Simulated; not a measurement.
A band-structure calculation of a 6-atom cell of CaMgF4 built on the fluorite structure (relaxed group P4/mmm) with a plane-wave code, at the level PBE. Cell and atoms come from a relaxation with r2SCAN.

input.yaml:
```yaml
crystal:
  lattice:
    - [3.6540441543, 0.0, 0.0]
    - [0.0, 3.6540441543, 0.0]
    - [0.0, 0.0, 5.2490177025]
  atoms:
    - { symbol: Mg, position: [0.0, 0.0, 0.0] }
    - { symbol: F, position: [0.0, 0.5, 0.7673777876] }
    - { symbol: F, position: [0.0, 0.5, 0.2326222124] }
    - { symbol: Ca, position: [0.5, 0.5, 0.5] }
    - { symbol: F, position: [0.5, 0.0, 0.2326222124] }
    - { symbol: F, position: [0.5, 0.0, 0.7673777876] }
kpoints:
  mp_grid: { grid: [8, 8, 6] }
  band_path:
    path:
      - [[0.0, 0.0, 0.0], [-1.683241285612e-51, 0.5, 0.0], [0.5, 0.5, 0.0], [0.0, 0.0, 0.0], [0.0, 0.0, 0.5], [-1.683241285612e-51, 0.5, 0.5], [0.5, 0.5, 0.5], [0.0, 0.0, 0.5]]
      - [[-1.683241285612e-51, 0.5, 0.0], [-1.683241285612e-51, 0.5, 0.5]]
      - [[0.5, 0.5, 0.0], [0.5, 0.5, 0.5]]
    npoints: 10
hamiltonian:
  xc: pbe
scf:
  occupations: { method: fermi_dirac, width: 0.02 }
  n_extra_bands: 5
output:
  forces: true
  stress: true
  eigenvalues: true
  write_density: true
  write_potential: true
  elf: true
  volumetric_format: npy
```

Run as `dft run input.yaml --threads 2 --pin off --max-ram 20275MiB --backend cpu --events-out ev --progress --plain --runs-dir out`. Wall time 4.5 s on 2 threads of AMD EPYC 7R13 Processor (Zen 3), on a shared host, load about 6.4 per core; peak host memory 0.62 GiB.

What the program printed (shortened):
```
scf.n_extra_bands = 5 over 24 filled bands (N_el = 48.0): the run solves 29 bands
Pseudopotential: Mg, paw, valence charge 10, recommended cutoff 420 eV (normal)
Pseudopotential: F, paw, valence charge 7, recommended cutoff 420 eV (normal)
Pseudopotential: Ca, paw, valence charge 10, recommended cutoff 420 eV (normal)
Functional definition: PBE
Crystal: 6 atoms, lattice volume = 70.085 Å³
Basis set: ecut = 420 eV, 1377 PW (Γ)
Symmetry: 16 space group operations
Space group: P4/mmm (ITA 123)
k-points: 60 of 384
SCF 1 converged in 6 iterations: F = -6984.594880 eV  dr2 = 2.71e-8
Free energy (F): -6984.594880 eV
Fermi energy:    7.069929 eV
--- Forces (eV/Å), atoms counted from 1 ---
  atom   1  Mg      0.00000      0.00000      0.00000
  atom   2  F       0.00000      0.00000    -0.02199
  atom   3  F       0.00000      0.00000      0.02199
  atom   4  Ca      0.00000      0.00000      0.00000
  atom   5  F       0.00000      0.00000      0.02199
  atom   6  F       0.00000      0.00000    -0.02199
--- Stress (GPa, compression-positive) ---
        4.080010       0.000000       0.000000
        0.000000       4.080010       0.000000
        0.000000       0.000000       4.091451
  P = ⅓ Tr σ = 4.0838 GPa (40.838 kbar)
```

Levels along the path, in eV from the valence top (v1 is the last filled band, c1 the first empty one):
```
point  distance (1/Å)     v3     v2     v1    c1     c2
    Γ            0.00  -0.41  -0.41  -0.10  6.40   8.50
    ·            0.43  -0.74  -0.43  -0.20  7.53   8.91
    X            0.86  -1.11  -0.50  -0.29  9.27   9.40
    ·            1.29  -0.49  -0.48  -0.35  8.36   9.56
    M            1.72  -0.39  -0.10   0.00  7.76   9.83
    ·            2.33  -0.42  -0.34  -0.18  8.32   9.08
    Γ            2.94  -0.41  -0.41  -0.10  6.40   8.50
    ·            3.23  -0.49  -0.33  -0.33  6.96   8.60
    Z            3.53  -0.60  -0.28  -0.28  7.94   8.34
    ·            3.96  -0.92  -0.74  -0.58  8.57   9.01
    R            4.39  -1.29  -1.01  -0.98  9.44   9.56
    ·            4.82  -0.68  -0.61  -0.45  8.53   9.87
    A            5.25  -0.24  -0.16  -0.16  8.07  10.20
    ·            5.86  -1.03  -0.43  -0.21  8.69   9.32
    Z            6.47  -0.60  -0.28  -0.28  7.94   8.34
    X            6.47  -1.11  -0.50  -0.29  9.27   9.40
    ·            6.71  -1.18  -0.65  -0.56  9.38   9.41
    ·            7.01  -1.23  -1.02  -0.97  9.44   9.56
    R            7.07  -1.29  -1.01  -0.98  9.44   9.56
    M            7.07  -0.39  -0.10   0.00  7.76   9.83
    ·            7.25  -0.37  -0.11  -0.02  7.82   9.90
    ·            7.55  -0.27  -0.15  -0.13  8.04  10.18
    A            7.67  -0.24  -0.16  -0.16  8.07  10.20
```

Planar averages along the third cell vector, from rho_z.tsv and v_z.tsv (valence density with its augmentation; electrostatic potential energy of an electron, of which only differences have a meaning):
```
z (Å)  ρ (e/Å³)  v_es (eV)
 0.00     1.011       1.40
 0.29     0.579       3.23
 0.44     0.353       4.99
 0.73     0.471       4.69
 0.87     0.772       3.13
 1.17     1.338       1.20
 1.31     1.303       1.31
 1.60     0.699       3.63
 1.75     0.444       5.14
 2.04     0.338       4.69
 2.19     0.415       2.82
 2.48     0.597      -0.05
 2.62     0.627      -0.46
 2.92     0.517       1.15
 3.06     0.415       2.82
 3.35     0.334       5.84
 3.50     0.444       5.14
 3.79     1.039       2.17
 3.94     1.303       1.31
 4.23     1.119       1.80
 4.37     0.772       3.13
 4.67     0.318       5.74
 4.81     0.353       4.99
 5.10     0.874       1.93
```

The PBE gap is indirect, 6.40 eV (M to Γ), below the direct gap of 6.50 eV at Γ. The gap is the least over the mesh and the extra points. The mean pressure at these positions is +4.08 GPa, compression counted positive. The largest force is 0.02 eV/Å.

All values are calculated for a non-magnetic cell, which may be hypothetical.
